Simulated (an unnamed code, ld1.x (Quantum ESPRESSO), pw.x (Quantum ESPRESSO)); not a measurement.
Equation-of-state test of one TM potential (V)

* Element: vanadium (V)
* Generator: ld1.x (Quantum ESPRESSO) 7.5
* Type: norm-conserving Troullier–Martins (Kleinman–Bylander form)
* Functional: PBE
* Relativity: scalar-relativistic
* Frozen core: [Ar]
* Valence charge: 5
* Reference configuration: 3d3 4s0 4p0 (charge +2)
* Partial waves: 4s (bound, empty): rc 2.00 bohr; 4p (bound, empty): rc 2.40 bohr; 3d (bound): rc 2.35 bohr
* Local potential: all-electron potential smoothed inside 2.20 bohr (lloc = -2)
* Core correction: Bessel-smoothed model core inside 1.10 bohr

Atomic tests: cutoffs needed: 45 Ry and 50 Ry (the cutoffs (Ry, on a coarse ladder) from which the occupation-weighted sum of valence levels, in a spherical-Bessel basis at the reference potential, stays within 10 and 1 mRy of its value at 400 Ry); ghost test: no extra level below or beside the all-electron valence levels (s, p, d, f tested) (spherical-Bessel basis up to 400 Ry, 20 bohr box); largest excitation error: -183 meV (all-electron minus pseudo) for 3d2 4s0 4p0, out of 7 test configurations.

Crystal test: fcc V in pw.x 7.5, no spin, 15³ k-points, Fermi–Dirac smearing 0.01 Ry, cutoffs 60/240 Ry. The reference is all-electron LAPW (unnamed code) with the same functional, mesh and smearing; V0 and B0 come from Birch–Murnaghan fits to the pressures at five volumes. Errors are pseudo minus all-electron; Δ is the rms difference of the E(V) curves that follow from these fits, minima aligned, over ±6 % about the mean V0. Mesh and smearing are coarse, so the numbers serve the comparison and aren't converged zero-temperature values; the lattice is a test structure that the element need not adopt.

All-electron: a0 = 3.820 Å (V0 = 13.94 Å³/atom), B0 = 173.4 GPa.

**Question.** How far does the potential miss the all-electron equation of state?

**Answer.** mean pressure error (GPa): +1.04; a0 (Å): 3.828; a0 error (%): +0.19; B0 error (%): +2.6; Δ (meV/atom): 3.2. The logarithmic derivative shows an extra or strongly shifted pseudo pole above the reference energy (p near 0.96 Ry).

| V (Å³/atom) | P all-electron (GPa) | P pseudo (GPa) |
| --- | --- | --- |
| 13.271 | 9.40 | 10.89 |
| 13.620 | 4.23 | 5.46 |
| 13.969 | -0.35 | 0.66 |
| 14.318 | -4.40 | -3.59 |
| 14.667 | -7.98 | -7.35 |

**Question.** At the middle volume, how do free energy and pressure move when the wave cutoff is lowered (ecutrho kept at four times it)?

**Answer.**

```tsv
cutoff (Ry)	shift of F (meV/atom)	shift of P (GPa)
27	+5446.8	-208.77
36	+758.3	-52.17
48	+19.5	-2.45
```

The run at the middle volume (120 k-points, 11 iterations) took about 16 s on one core of a shared host (Neoverse-N1, 64 threads, 498 GiB, load 21).
